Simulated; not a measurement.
Set up this calculation, as the native input.

| Item | Value |
| --- | --- |
| Task | single point |
| Functional | PBE |
| Potentials or basis | built-in PAW |
| Cutoff | 420 eV (not typed: the program's choice for these potentials) |
| k mesh | 5 × 5 × 2 |
| Occupations | gaussian, width 0.05 eV |
| Spin | collinear spin, ferrimagnetic start |
| Starting moments | [4.0, -2.0, 0.0, 0.0, 0.0, 0.0] μB |
| Hubbard terms | Mn d U = 8 eV |
| Hubbard projectors | ortho-atomic (the default) |
| Double counting | fll (the default) |

Crystal: MnBr2.

```
Mn Br
1.0
     3.51316   -2.15364    0.00000
     3.51316    2.15364    0.00000
    -0.00692    0.00000    9.90858
Mn Br
2 4
Cartesian
  0.0000 0.0000 0.0000
  -0.0035 0.0000 4.9543
  4.8324 0.0000 1.4313
  4.8289 0.0000 6.3856
  2.1905 0.0000 3.5230
  2.1870 0.0000 8.4773
```

The cell comes from a database or a generator and needn't be the stable form of this composition.

The cell isn't the ideal one: another cell of the same crystal, with 6 atoms.

One way to write it, as run:

input.yaml

```yaml
crystal:
  lattice:
    - [3.51315965, -2.15363675, 0.0]
    - [3.51315965, 2.15363675, 0.0]
    - [-0.0069175, 0.0, 9.90858364]
  atoms:
    - { symbol: Mn, position: [0.0, 0.0, 0.0], spin: 4.0 }
    - { symbol: Mn, position: [0.0, 0.0, 0.5], spin: -2.0 }
    - { symbol: Br, position: [0.6879, 0.6879, 0.14445] }
    - { symbol: Br, position: [0.6879, 0.6879, 0.64445] }
    - { symbol: Br, position: [0.3121, 0.3121, 0.35555] }
    - { symbol: Br, position: [0.3121, 0.3121, 0.85555] }
hamiltonian:
  xc: pbe
  pseudopotentials: { kind: paw }
  hubbard: { sites: [{ species: Mn, l: d, u_eff: 8.0 }] }
magnetization:
  spin_polarized: true
kpoints:
  mp_grid: { grid: [5, 5, 2] }
scf:
  occupations: { method: gaussian, width: 0.05 }
output:
  forces: true
  stress: true
  eigenvalues: true
```

Potentials or basis: built-in PAW.

Launch:

```bash
$ dft run input.yaml --threads 2 --pin off --max-ram 5632MiB --backend cpu --events-out ev --progress --plain --runs-dir out
```

It gave:

The pressure is 4.2 GPa and the largest force is 1.161 eV/Å. The band gap on the k mesh is 2.64 eV and the net moment is 0.00 μB per cell. The absolute moment is 10.06 μB per cell and the site moments are Mn +4.62, -4.62; Br +0.00, -0.00 μB.

Caveat: the magnetic or orbital state may not be the lowest; odd divisions of the mesh miss points on the zone boundary, where band edges often lie, so the gap on the mesh can be too wide; forces of over 1 eV/Å show positions far from the minimum, so gaps and moduli don't describe the material at rest.

It took 8.7 s on 2 threads of Intel(R) Xeon(R) Platinum 8488C (Sapphire Rapids), with other jobs on the host, peak memory 0.63 GiB.
